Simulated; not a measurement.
All numbers below come from DFT PBE, scalar-relativistic, plane waves, PAW. The final run on the 3-atom cell used 420 eV, a Γ-centred 8×8×8 mesh, 0.01 eV smearing and no spin polarisation.

The zero of energy is the elements' standard structures at the same level; no fitted shifts are applied.

Task: Suggest a trial structure for a tetragonal narrow-gap semiconductor with formula Na2Te, with a gap near 0.3 eV, a formation energy near −0.75 eV/atom and about 34 Å³ per atom, in a cell of 3 atoms. Its symmetry should be P4/mmm (No. 123).

Result: Na2Te, space group P4/mmm (No. 123). Na is surrounded by 4 Te at 3.23 Å and 4 Na at 3.49 Å; Te has 8 Na at 3.23 Å.

```cif
data_structure
_symmetry_space_group_name_H-M 'P4/mmm'
_symmetry_Int_Tables_number 123
_cell_length_a 4.9381
_cell_length_b 4.9381
_cell_length_c 4.1729
_cell_angle_alpha 90.000
_cell_angle_beta 90.000
_cell_angle_gamma 90.000
_cell_volume 101.76
loop_
_atom_site_label
_atom_site_type_symbol
_atom_site_symmetry_multiplicity
_atom_site_Wyckoff_symbol
_atom_site_fract_x
_atom_site_fract_y
_atom_site_fract_z
_atom_site_occupancy
Na1 Na 2 f 0.50000 0.00000 0.00000 1
Te1 Te 1 b 0.00000 0.00000 0.50000 1
```

| Quantity | Value |
| --- | --- |
| Volume per atom | 33.92 Å³ |
| Density | 2.83 g/cm³ |
| Energy over the elements | −0.748 eV/atom |
| Gap on the 8×8×8 mesh of the 3-atom cell | 0.27 eV |

The cell was found from a structure generator's guess, not taken from experiment. The answer needn't be unique; the calculation gave this one.

Spin–orbit coupling, which can matter for Te, is left out. Kohn–Sham gaps at this level usually fall short of measured ones. The missing spin–orbit coupling can work the other way here. The reference form of Te is held partly by dispersion forces, which this level lacks. Small gaps are read on the mesh alone, and bands can cross between its points. Symmetry constrained the relaxation, so the result can be a saddle point.

Wall-clock times with 3 atoms in the input, where recorded: PBE single point, 2.2 s; PBE cell relaxation (3 runs), 8.2 to 35 s each. They ran on one thread of Intel Xeon 6975P-C (Granite Rapids). Launch command: `dft run input.yaml --threads 1 --pin off --max-ram 2560MiB --backend cpu --events-out ev --progress --plain --runs-dir out`. This isn't a like-for-like benchmark. The hosts were shared, so the times are rough. The program was a development build.
